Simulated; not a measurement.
Computed with DFT PBE, scalar-relativistic, plane waves, PAW. All cells share a 420 eV cutoff and Γ-centred k meshes spaced at most about 0.3 Å⁻¹ (about 0.25 or finer for metals, 2π included). No spin polarisation.

All energies are static (0 K, no zero-point motion).

Question: Which of these relaxed structures of SiGe₃Ru₂ is the lowest in energy?
A.

```cif
data_structure
_symmetry_space_group_name_H-M 'P6/mmm'
_symmetry_Int_Tables_number 191
_cell_length_a 5.4787
_cell_length_b 5.4787
_cell_length_c 3.9517
_cell_angle_alpha 90.000
_cell_angle_beta 90.000
_cell_angle_gamma 120.000
_cell_volume 102.72
loop_
_atom_site_label
_atom_site_type_symbol
_atom_site_symmetry_multiplicity
_atom_site_Wyckoff_symbol
_atom_site_fract_x
_atom_site_fract_y
_atom_site_fract_z
_atom_site_occupancy
Si1 Si 1 a 0.00000 0.00000 0.00000 1
Ge1 Ge 3 g 0.50000 0.00000 0.50000 1
Ru1 Ru 2 c 0.33333 0.66667 0.00000 1
```

B.

```cif
data_structure
_symmetry_space_group_name_H-M 'P4/mmm'
_symmetry_Int_Tables_number 123
_cell_length_a 3.6293
_cell_length_b 3.6293
_cell_length_c 8.9769
_cell_angle_alpha 90.000
_cell_angle_beta 90.000
_cell_angle_gamma 90.000
_cell_volume 118.24
loop_
_atom_site_label
_atom_site_type_symbol
_atom_site_symmetry_multiplicity
_atom_site_Wyckoff_symbol
_atom_site_fract_x
_atom_site_fract_y
_atom_site_fract_z
_atom_site_occupancy
Si1 Si 1 a 0.00000 0.00000 0.00000 1
Ge1 Ge 2 h 0.50000 0.50000 0.70589 1
Ge2 Ge 1 c 0.50000 0.50000 0.00000 1
Ru1 Ru 2 e 0.00000 0.50000 0.50000 1
```

C.

```cif
data_structure
_symmetry_space_group_name_H-M 'P-4m2'
_symmetry_Int_Tables_number 115
_cell_length_a 3.6111
_cell_length_b 3.6111
_cell_length_c 7.1760
_cell_angle_alpha 90.000
_cell_angle_beta 90.000
_cell_angle_gamma 90.000
_cell_volume 93.58
loop_
_atom_site_label
_atom_site_type_symbol
_atom_site_symmetry_multiplicity
_atom_site_Wyckoff_symbol
_atom_site_fract_x
_atom_site_fract_y
_atom_site_fract_z
_atom_site_occupancy
Si1 Si 1 a 0.00000 0.00000 0.00000 1
Ge1 Ge 1 b 0.50000 0.50000 0.00000 1
Ge2 Ge 2 g 0.00000 0.50000 0.38602 1
Ru1 Ru 2 g 0.00000 0.50000 0.76603 1
```

D.

```cif
data_structure
_symmetry_space_group_name_H-M 'P6_3/mmc'
_symmetry_Int_Tables_number 194
_cell_length_a 6.0596
_cell_length_b 6.0596
_cell_length_c 6.9811
_cell_angle_alpha 90.000
_cell_angle_beta 90.000
_cell_angle_gamma 120.000
_cell_volume 222.00
loop_
_atom_site_label
_atom_site_type_symbol
_atom_site_symmetry_multiplicity
_atom_site_Wyckoff_symbol
_atom_site_fract_x
_atom_site_fract_y
_atom_site_fract_z
_atom_site_occupancy
Si1 Si 2 b 0.00000 0.00000 0.25000 1
Ge1 Ge 6 h 0.48027 0.51973 0.25000 1
Ru1 Ru 4 f 0.33333 0.66667 0.54009 1
```

Answer: C. The next of these, A, lies 0.51 eV/atom higher. Forms: C P-4m2; A P6/mmm; D P6_3/mmc; B P4/mmm. All come from invented guesses.

Cells relaxed within their symmetry can be saddle points. Some types were kept out of the candidates beforehand, so the set may lack a known form.
